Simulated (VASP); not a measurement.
# CuO (F-43m) in VASP: notebook, part 3 of 3

VASP 6.6.1. The steps go on from the part before.

**4. Single point, r2SCAN**

File INCAR:

```
SYSTEM = CuO
  PREC = Accurate
  ENCUT = 520
  EDIFF = 1E-6
  ISMEAR = -1
  SIGMA = 0.05
  LREAL = .False.
  LASPH = .True.
  NELM = 60
  ALGO = Normal
  ISIF = 2
  LWAVE = .False.
  LCHARG = .False.
  METAGGA = R2SCAN
  LMIXTAU = .True.
```

File KPOINTS:

```
Automatic mesh
0
Gamma
  10 10 10
  0 0 0
```

File POSCAR:

```
CuO
1.0
    0.0000000000      2.3272527300      2.3272527300
    2.3272527300      0.0000000000      2.3272527300
    2.3272527300      2.3272527300      0.0000000000
Cu O
1 1
Direct
    0.0000000000      0.0000000000      0.0000000000
    0.2500000000      0.2500000000      0.2500000000
```

Potentials or basis: VASP PAW PBE potentials, release 64 (Cu, O).

Run with:

```bash
$ cat potpaw_PBE.64/Cu/POTCAR potpaw_PBE.64/O/POTCAR > POTCAR
$ mpirun -np 1 vasp_std > vasp.out
```

OUTCAR:

```text
SYSTEM = CuO
   PREC = Accurate
   ENCUT = 520
   EDIFF = 1E-6
   ISMEAR = -1
   LREAL = .False.
   LASPH = .True.
   NELM = 60
   ISIF = 2
   METAGGA = R2SCAN

 ion  position               nearest neighbor table
   1  0.000  0.000  0.000-   2 2.02   2 2.02   2 2.02   2 2.02
   2  0.250  0.250  0.250-   1 2.02   1 2.02   1 2.02   1 2.02

  LATTYP: Found a face centered cubic cell.
 ALAT       =     4.6545054600

  Lattice vectors:

 A1 = (   0.0000000000,   2.3272527300,   2.3272527300)
 A2 = (   2.3272527300,   0.0000000000,   2.3272527300)
 A3 = (   2.3272527300,   2.3272527300,   0.0000000000)

Analysis of symmetry for initial positions (statically):
=====================================================================
 Subroutine PRICEL returns:
 Original cell was already a primitive cell.

 Routine SETGRP: Setting up the symmetry group for a
 face centered cubic supercell.

 Subroutine GETGRP returns: Found 24 space group operations
 (whereof 24 operations were pure point group operations)
 out of a pool of 48 trial point group operations.

The static configuration has the point symmetry T_d .
[... 172 lines left out ...]
      3      -1.7211      2.00000
      4      -1.7211      2.00000
      5       0.8602      2.00000
      6       0.8602      2.00000
      7       3.5181      0.00000
      8       3.5181      0.00000
      9       3.5181      0.00000
     10       4.0273      0.00000
     11      17.3944      0.00000
     12      17.3946      0.00000
[... 331 lines left out ...]
 k-point    24 :       0.4000    0.3000    0.0000
  band No.  band energies     occupation
      1     -16.0270      2.00000
      2      -2.6639      2.00000
      3      -1.3174      2.00000
      4      -1.2742      2.00000
      5       0.6805      2.00000
      6       1.0090      2.00000
      7       1.7564      2.00000
      8       2.2091      1.99998
      9       2.2469      1.99995
     10       8.3801      0.00000
     11      13.2800      0.00000
     12      14.8764      0.00000

 [... further k-points ...]

------------------------ aborting loop because EDIFF is reached ----------------------------------------

  FORCE on cell =-STRESS in cart. coord.  units (eV):
  Direction    XX          YY          ZZ          XY          YZ          ZX
  --------------------------------------------------------------------------------------
  -------------------------------------------------------------------------------------
  Total       -2.2779653     -2.2779653     -2.2779653     -0.0000000     -0.0000000      0.0000000
  in kB     -144.7761598   -144.7761598   -144.7761598     -0.0000000     -0.0000000      0.0000000
  external PRESSURE =    -144.7761598 kB  Pullay stress =       0.0000000 kB

 VOLUME and BASIS-vectors are now :
 -----------------------------------------------------------------------------
  energy-cutoff  :      520.00
  volume of cell :       25.21
      direct lattice vectors                 reciprocal lattice vectors
     0.000000000  2.327252730  2.327252730    -0.214845596  0.214845596  0.214845596
     2.327252730  0.000000000  2.327252730     0.214845596 -0.214845596  0.214845596
     2.327252730  2.327252730  0.000000000     0.214845596  0.214845596 -0.214845596

 POSITION                                       TOTAL-FORCE (eV/Angst)
 -----------------------------------------------------------------------------------
      0.00000      0.00000      0.00000         0.000000      0.000000      0.000000
      1.16363      1.16363      1.16363        -0.000000     -0.000000     -0.000000
 -----------------------------------------------------------------------------------
    total drift:                                0.000066      0.000066      0.000065

  FREE ENERGIE OF THE ION-ELECTRON SYSTEM (eV)
  ---------------------------------------------------
  free  energy   TOTEN  =       -17.7430413194 eV

  energy  without entropy=      -17.7196689510  energy(sigma->0) =      -17.73135514
```

OSZICAR:

```text
N       E                     dE             d eps       ncg     rms          rms(c)
DAV:   1     0.105824468922E+03    0.10582E+03   -0.86602E+03  1156   0.202E+03
DAV:   2    -0.131585168637E+02   -0.11898E+03   -0.10878E+03  1152   0.341E+02
DAV:   3    -0.245628471277E+02   -0.11404E+02   -0.10843E+02  1396   0.120E+02
DAV:   4    -0.248060737901E+02   -0.24323E+00   -0.24195E+00  1240   0.177E+01
DAV:   5    -0.248108857747E+02   -0.48120E-02   -0.48115E-02  1396   0.246E+00    0.117E+01
DAV:   6    -0.197649163058E+02    0.50460E+01   -0.34863E+01  1144   0.178E+02    0.104E+01
DAV:   7    -0.176171387838E+02    0.21478E+01   -0.91822E+00  1316   0.124E+02    0.145E+00
DAV:   8    -0.177619654969E+02   -0.14483E+00   -0.55429E-01  1440   0.115E+01    0.892E-01
DAV:   9    -0.177322132137E+02    0.29752E-01   -0.11913E-01  1576   0.105E+01    0.558E-01
DAV:  10    -0.177424056791E+02   -0.10192E-01   -0.55705E-02  1380   0.509E+00    0.120E-01
DAV:  11    -0.177428174842E+02   -0.41181E-03   -0.15319E-03  1488   0.768E-01    0.353E-02
DAV:  12    -0.177416850174E+02    0.11325E-02   -0.10974E-03  1192   0.496E-01    0.672E-02
DAV:  13    -0.177430269876E+02   -0.13420E-02   -0.74525E-04  1152   0.328E-01    0.138E-02
DAV:  14    -0.177430280519E+02   -0.10643E-05   -0.51993E-05  1512   0.891E-02    0.490E-03
DAV:  15    -0.177430369754E+02   -0.89235E-05   -0.15090E-06   800   0.172E-02    0.277E-03
DAV:  16    -0.177430410549E+02   -0.40794E-05   -0.67193E-07   668   0.120E-02    0.868E-04
DAV:  17    -0.177430413194E+02   -0.26451E-06   -0.46982E-07   608   0.137E-02
   1 F= -.17743041E+02 E0= -.17731355E+02  d E =-.233724E-01
```

Wall time 28 s (1 thread of Intel Xeon Platinum 8488C (Sapphire Rapids), shared host); peak memory 0.15 GiB.

Results:

* Free energy: -17.7430 eV
* Pressure: -14.5 GPa
* Band gap on the k mesh: none (metal or under the smearing width)

Caveat: the PAW data sets were made with another functional, which shifts forces and pressure a little; an odd number of electrons without spin polarisation forces a metal; a magnetic or distorted state may lie lower; the run has no spin polarisation; semilocal functionals often make such compounds metallic where correlation or magnetic order opens a gap, which also shifts bond lengths.

**5. Relaxation of cell and atoms, r2SCAN50**

POSCAR is that of step 4.

File INCAR.step1:

```
  PREC = Accurate
  ENCUT = 600
  EDIFF = 1E-5
  ISMEAR = 0
  SIGMA = 0.05
  LREAL = False
  LASPH = True
  NELM = 100
  ALGO = Normal
  LWAVE = True
  LCHARG = False
  GGA = PE
```

File INCAR.step2:

```
  PREC = Accurate
  ENCUT = 600
  EDIFF = 1E-6
  ISMEAR = 0
  SIGMA = 0.05
  LREAL = False
  LASPH = True
  NELM = 100
  ALGO = Normal
  ISIF = 3
  LWAVE = False
  LCHARG = False
  METAGGA = R2SCAN
  LHFCALC = True
  AEXX = 0.5
  LMIXTAU = True
  PRECFOCK = Normal
  HFRCUT = -1
  IBRION = 2
  NSW = 60
  EDIFFG = -0.02
  ISTART = 1
```

File KPOINTS:

```
regular mesh
0
Gamma
  5 5 5
```

Run with:

```bash
$ cat potpaw_PBE.64/Cu/POTCAR potpaw_PBE.64/O/POTCAR > POTCAR
$ cp INCAR.step1 INCAR
$ mpirun -np 1 vasp_std > vasp.out
$ cp INCAR.step2 INCAR
$ mpirun -np 1 vasp_std > vasp.out
```

Run time: 23 min. Hardware: 1 thread of Intel Xeon Platinum 8488C (Sapphire Rapids), shared host; peak memory 0.18 GiB.

It converged, with:

* Free energy: -18.3537 eV
* Relaxed volume: 10.80 Å³/atom
* Relaxed cell: a = 3.126 Å, b = 3.126 Å, c = 3.126 Å, α = 60.00°, β = 60.00°, γ = 60.00°
* Space group after relaxing (to 0.05 Å): F-43m (No. 216)
* Energy gained by relaxing: 121.5 meV/atom
* Ionic steps: 3
* Pressure after relaxing: -0.2 GPa
* Band gap on the k mesh: none (metal or under the smearing width)

Step by step:
| step | energy change (eV) | largest force (eV/Å) | pressure (GPa) | volume (Å³) |
| --- | --- | --- | --- | --- |
| 1 | 0.0000 | 0.0000 | -18.90 | 25.21 |
| 2 | -0.1866 | 0.0000 | 13.61 | 20.17 |
| 3 | -0.2430 | 0.0000 | -0.25 | 21.61 |

Final structure:
```cif
data_structure
_symmetry_space_group_name_H-M 'P 1'
_symmetry_Int_Tables_number 1
_cell_length_a 3.1264
_cell_length_b 3.1264
_cell_length_c 3.1264
_cell_angle_alpha 60.000
_cell_angle_beta 60.000
_cell_angle_gamma 60.000
_cell_volume 21.61
loop_
_atom_site_label
_atom_site_type_symbol
_atom_site_fract_x
_atom_site_fract_y
_atom_site_fract_z
_atom_site_occupancy
Cu1 Cu 0.00000 0.00000 0.00000 1
O1 O 0.25000 0.25000 0.25000 1
```

Levels at points of the mesh, in eV from the Fermi level:
```csv
k point,band 6,band 7,band 8,band 9,band 10,band 11
"(0.00, 0.00, 0.00)",-5.06,2.25,2.25,2.25,4.88,19.80
```

Caveat: the k mesh is coarse (spacing up to 0.47 Å⁻¹), so the values aren't converged, least of all with exact exchange; the PAW data sets were made with another functional, which shifts forces and pressure a little; an odd number of electrons without spin polarisation forces a metal; a magnetic or distorted state may lie lower; the run has no spin polarisation.

**6. Overview**

| task | level | cell | k mesh | cutoff (eV) | smearing | optimiser | grid for exact exchange (PRECFOCK) | exchange at q = 0 | mesh quality | gap on the mesh (eV) | pressure (GPa) | relaxed volume (Å³/atom) |
| --- | --- | --- | --- | --- | --- | --- | --- | --- | --- | --- | --- | --- |
| relaxation of cell and atoms | r2SCAN+rVV10 | relaxed | 10 × 10 × 10 | 600 | gaussian 0.05 eV | - | - | - | not flagged | none | -0.1 | 11.05 |
| relaxation of the atoms | r2SCAN | atoms relaxed from: atoms moved at random, drawn with an rms of 0.15 Å | 7 × 7 × 7 | 520 | gaussian 0.05 eV | LBFGS | - | - | not flagged | none | -14.5 | - |
| single point | r2SCAN | as given | 10 × 10 × 10 | 520 | fermi-dirac 0.05 eV | - | - | - | not flagged | none | -14.5 | - |
| relaxation of cell and atoms | r2SCAN50 | relaxed | 5 × 5 × 5 | 600 | gaussian 0.05 eV | - | Normal | truncated | coarse | none | -0.2 | 10.80 |

Alike in all rows: potentials or basis VASP PAW PBE potentials, release 64 (Cu, O); no spin polarisation.

Caveats: some runs use coarse meshes; the PAW data sets were made with another functional, which shifts forces and pressure a little; an odd number of electrons without spin polarisation forces a metal; a magnetic or distorted state may lie lower; the run has no spin polarisation; semilocal functionals often make such compounds metallic where correlation or magnetic order opens a gap, which also shifts bond lengths (some runs).

Total energies depend on the potentials used, so only differences within one code and one set of settings carry meaning.
